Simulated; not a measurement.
An input:

```yaml
crystal:
  lattice:
    - [2.6824252508, 0.0, 0.0]
    - [0.0, 2.6824252508, 0.0]
    - [0.0, 0.0, 2.6824252508]
  atoms:
    - { symbol: Al, position: [0.0, 0.0, 0.0] }
hamiltonian:
  xc: lda
  pseudopotentials:
    kind: paw_fr
    paw:
      Al: "pseudopotentials/Al.paw"
basis:
  ecutwfc: 420
  fft_grid_basis: typed
kpoints:
  mp_grid: { grid: [12, 12, 12], shift: [0, 0, 0] }
magnetization:
  noncollinear: true
  spin_orbit: true
scf:
  occupations: { method: fermi_dirac, width: 0.1 }
output:
  write_density: true
  write_potential: true
  elf: true
  volumetric_format: npy
```

and its output:

```
Warning: the record states the generating functional pbe (its physics header spells it `PBE`), which answers neither for hamiltonian.xc's functional nor for the lda family's — results may be inconsistent (PPs are generated against a specific XC)
Engine: dft, aarch64-unknown-linux-gnu
Pseudopotentials: kind: paw_fr
Pseudopotential: Al, paw_fr, valence charge 3, recommended cutoff 420 eV (normal) 
Functional definition: SPW92
  exchange = slater_x
  correlation = pw_c
non-collinear run that drives no moment, with spin-orbit: no starting moment large enough to seed its density (crystal.atoms[].spin), no starting occupations that ask for one, no magnetisation constraint and no magnetic field, so the semilocal B_xc is pinned to zero
Crystal: 1 atoms, lattice volume = 19.301 Å³
Basis set: ecut = 420 eV, 389 PW (Γ)
Bands: 12, of which v1, the nominal top of the filled ones, is band 3 counted from 1 (2 counted from 0)
Symmetry: 48 space group operations + 48 with time reversal
Magnetic group: BNS 221.93 (UNI 1595), of the structure as read, at distance tolerance 2.7e-5 Å
k-points: 84 of 1728
Projection manifold: j_resolved (fully-relativistic pseudo-atomic orbitals)
Non-local potential: Al, projectors of the file, l = 0: 2, l = 1: 4, l = 2: 2
PAW form: soft (Blöchl's): semilocal exchange-correlation on the pseudo side does not see the compensation charge
PAW frozen core: Al, regenerated for the run's functional, and the local potential with it (the file was generated under x = pbe(κ = 0.804, μ = 0.2195149727645171), c = pbe(β = 0.06672455060314922))
PAW one-centre angular grid: Al, 110 points (default); XC on 64 Gauss nodes
Initial density: superposition of atomic densities (chi_scale 0.1, normalization cell)
Initial wavefunctions: pseudopotential atomic-orbital guess
Functional: x = slater, c = lda
SCF iter   1: F=—  HF=-512.524949 eV  |F-HF|=—  |Δ(HF+E_count)|=         —  Δρ=1.41e-2  dr2=3.47e-2  dr2_m=0.00e0 (ungated)  ethr=3.10e-3  |M|=0.00e0 ∫|m|=0.00e0 μB  |m|>n=0.0e0 m-floor=0.0e0 τ_xc=0.0e0  β_m=0.30  ⟨swp⟩=5.9  Hψ=4899  notcnv=0  defer=24
SCF iter   2: F=—  HF=-512.510673 eV  |F-HF|=—  |Δ(HF+E_count)|=   1.43e-2  Δρ=9.78e-3  dr2=1.65e-2  dr2_m=0.00e0 (ungated)  ethr=1.16e-3  |M|=0.00e0 ∫|m|=0.00e0 μB  |m|>n=0.0e0 m-floor=0.0e0 τ_xc=0.0e0  β_m=0.64  ⟨swp⟩=1.0  Hψ=840  notcnv=0  defer=40
SCF iter   3: F=—  HF=-512.498126 eV  |F-HF|=—  |Δ(HF+E_count)|=   1.25e-2  Δρ=4.21e-4  dr2=4.58e-5  dr2_m=0.00e0 (ungated)  ethr=5.50e-4  |M|=0.00e0 ∫|m|=0.00e0 μB  |m|>n=0.0e0 m-floor=0.0e0 τ_xc=0.0e0  β_m=0.82  ⟨swp⟩=1.5  Hψ=476  notcnv=0  defer=50
SCF iter   4: F=—  HF=-512.498109 eV  |F-HF|=—  |Δ(HF+E_count)|=   1.67e-5  Δρ=4.89e-5  dr2=3.07e-7  dr2_m=0.00e0 (ungated)  ethr=1.53e-6  |M|=0.00e0 ∫|m|=0.00e0 μB  |m|>n=0.0e0 m-floor=0.0e0 τ_xc=0.0e0  β_m=0.85  ⟨swp⟩=2.0  Hψ=523  notcnv=0  defer=50
SCF iter   5: F=-512.498109 eV  HF=-512.498109 eV  |F-HF|=8.46e-9  |Δ(HF+E_count)|=   3.31e-8  Δρ=1.46e-5  dr2=3.27e-8  dr2_m=0.00e0 (ungated)  ethr=3.33e-9  |M|=0.00e0 ∫|m|=0.00e0 μB  |m|>n=0.0e0 m-floor=0.0e0 τ_xc=0.0e0  ⟨swp⟩=5.3  Hψ=2588  notcnv=0
SCF 1 converged in 5 iterations: F = -512.498109 eV  dr2 = 3.27e-8
SCF converged after 5 iterations
Magnetization: |M| = 0.0000 μB,  M = (+0.0000, +0.0000, +0.0000) μB
Absolute magnetization: 0.0000 μB (∫|m|)
  site 0: m = (+0.0000, +0.0000, +0.0000) μB, |m| = 0.0000 μB  (R = 1.11 Å)
Free energy (F): -512.498109 eV
Harris-Foulkes:  -512.498109 eV  (|F-HF|=8.46e-9)
Internal energy: -512.482000 eV  (E = F + TS)
E sigma→0 (E₀):  -512.490054 eV
Entropy (-TS):   -0.016109 eV (-16.109 meV/atom)
Fermi energy:    5.784694 eV
--- Per-component energies (eV) ---
  E_band       = 5.988922
  E_kinetic    = 21.513451
  E_local      = 4.390308  (includes V_loc(G=0)·N_el)
  E_nonlocal   = 11.611000
  E_hartree    = 0.422652
  E_xc         = -38.588358
  E_vxc        = -28.292100  (∫ρ·V_xc dr)
  E_paw        = -443.347202  (= ΣΔE_a)
  E_vpaw       = -4.078901  (= ΣTr[D̂ρ^β])
  E_aug_tail   = -0.000004  (compensation charges beyond the density's cutoff)
  E_ewald      = -68.539599
  E_core_change = 0.055751  (= ΣΔE_core)
  E_smearing   = -0.016109  (= −TS)
  E_closure    = 0.000000  (closes the sum)
  Σ components = -512.498109   (vs F -512.498109, Δ=0.00e0)
--- Band table (eV; the first three rows and the last of 84) ---
  k-point 0: bands = ["-3.9805", "-3.9805", "13.8405", "13.8405", "13.8405", "13.8405", "15.1321", "15.1321", "15.1770", "15.1770", "15.1770", "15.1770"]
  k-point 1: bands = ["-3.8395", "-3.8395", "11.8941", "11.8941", "13.9571", "13.9571", "15.2634", "15.2634", "15.2934", "15.2934", "16.8305", "16.8305"]
  k-point 2: bands = ["-3.4180", "-3.4180", "9.4155", "9.4155", "14.2990", "14.2990", "15.6121", "15.6121", "15.6417", "15.6417", "18.4553", "18.4553"]
  k-point 83: bands = ["8.7261", "8.7261", "8.7687", "8.7687", "8.7687", "8.7687", "11.4224", "11.4224", "11.4224", "11.4224", "11.4228", "11.4228"]
```

Run time: the run behind this needed 2 s of wall time on 2 threads of Arm Neoverse V2. The host was shared with other jobs. The program was a development build.
